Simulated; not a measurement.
# Two states of NiF2

```yaml
crystal:
  lattice:
    - [4.78288, 0.00000, 0.00000]
    - [0.00000, 4.78288, 0.00000]
    - [0.00000, 0.00000, 3.14404]
  atoms:
    - { symbol: Ni, position: [0.00000, 0.00000, 0.00000] }
    - { symbol: Ni, position: [0.50000, 0.50000, 0.50000] }
    - { symbol: F, position: [0.30400, 0.30400, 0.00000] }
    - { symbol: F, position: [0.69600, 0.69600, 0.00000] }
    - { symbol: F, position: [0.80400, 0.19600, 0.50000] }
    - { symbol: F, position: [0.19600, 0.80400, 0.50000] }
```

The numbers come from plane-wave PAW DFT: PBE, with U_eff = 1.97 eV on Ni d (all-electron-ortho-atomic projectors), 420 eV, 5×5×7 Γ-centred k points, gaussian occupations (width 0.088 eV). Nothing was relaxed.

State A: Ni1 down, Ni2 up (collinear spin). State B: Ni1 up, Ni2 up (collinear spin).

Compare the two self-consistent states.

State A is lower by 11.9 meV an atom at zero smearing.

```csv
state,free energy (meV/atom),largest moment in a small sphere (μB),net moment (μB/cell),gap on mesh (eV),pressure (GPa),largest force (eV/Å)
A,0.0,1.69,0.00,2.79,-3.3,0.04
B,11.9,1.72,4.00,2.29,-2.9,0.07
```

Origin: a known structure type with other elements, at an estimated volume, so it need not be a known compound. Caveats: gaps of Fe, Co and Ni magnets come out low on these datasets; an odd or shifted mesh can miss the band edges, so this level's true gap may be smaller.

Of two timed runs behind this (inputs of 6 atoms), the shorter took 59 s of wall time and the longer 2.6 min, on one thread (processor not recorded). The program was a development build.
